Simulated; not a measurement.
Theory: DFT PBE, scalar-relativistic, plane waves, PAW. All cells share a 420 eV cutoff and Γ-centred k meshes spaced at most about 0.3 Å⁻¹ (2π included). No spin polarisation.

Each guess is relaxed in cell and atoms at zero pressure, on a coarse mesh first where it starts far from rest and then on a converged one. The steps can't lower the symmetry of the start, but it can rise. Energies are static (0 K, no zero-point motion).

Two unrelaxed guesses for TePb3Se2:

A.

Space group I4/mmm (No. 139). a = 4.427 Å, b = 4.427 Å, c = 18.782 Å, α = 90.00°, β = 90.00°, γ = 90.00°
| atom | site | symmetry | x | y | z |
| --- | --- | --- | --- | --- | --- |
| Te | 2a | 4/mmm | 0.0000 | 0.0000 | 0.0000 |
| Pb | 4e | 4mm | 0.5000 | 0.5000 | 0.3333 |
| Pb | 2b | 4/mmm | 0.5000 | 0.5000 | 0.0000 |
| Se | 4e | 4mm | 0.5000 | 0.5000 | 0.1667 |

B.

Space group P-3m1 (No. 164). a = 4.427 Å, b = 4.427 Å, c = 10.844 Å, α = 90.00°, β = 90.00°, γ = 120.00°
```
atom  site  symmetry       x       y       z
  Te    1a      -3m. 0.0000  0.0000  0.0000
  Pb    2d       3m. 0.6667  0.3333  0.8333
  Pb    1b      -3m. 0.0000  0.0000  0.5000
  Se    2d       3m. 0.3333  0.6667  0.6667
```

Question: Which guess leads to the lower structure, and by how much?

Answer: B ends lower, by 16 meV/atom. A: I4/mmm at 30.7 Å³/atom → I4/mmm at 31.9 Å³/atom; B: P-3m1 at 30.7 Å³/atom → P-3m1 at 31.8 Å³/atom. Counting Se or Te atoms around Pb (for each partner element, those within 1.25 times its shortest distance or 1.15 times the sum of covalent radii, where it is the nearest in units of that sum or under 1.3), the end of A and the end of B both have Pb 6. End of A. Conventional cell: a = 4.492 Å, c = 18.992 Å. Te is surrounded by 6 Pb at 3.18–3.27 Å; Pb on a site of symmetry 4mm is surrounded by 5 Se at 3.07–3.18 Å and 1 Te at 3.27 Å; Se is surrounded by 6 Pb at 3.07–3.18 Å; 1 more site not described. End of B. Conventional cell: a = 4.478 Å, c = 10.971 Å. Te is surrounded by 6 Pb at 3.26 Å; around Pb on a site of symmetry 3m lie 3 Se at 3.12 Å and 3 Te at 3.26 Å; Se has 6 Pb at 3.12–3.13 Å; 1 more site not described.

Cells without such a test can be saddle points. Shaken at random and relaxed again, the end of B came back. Spin–orbit coupling, which can matter for Pb and Te, is left out.
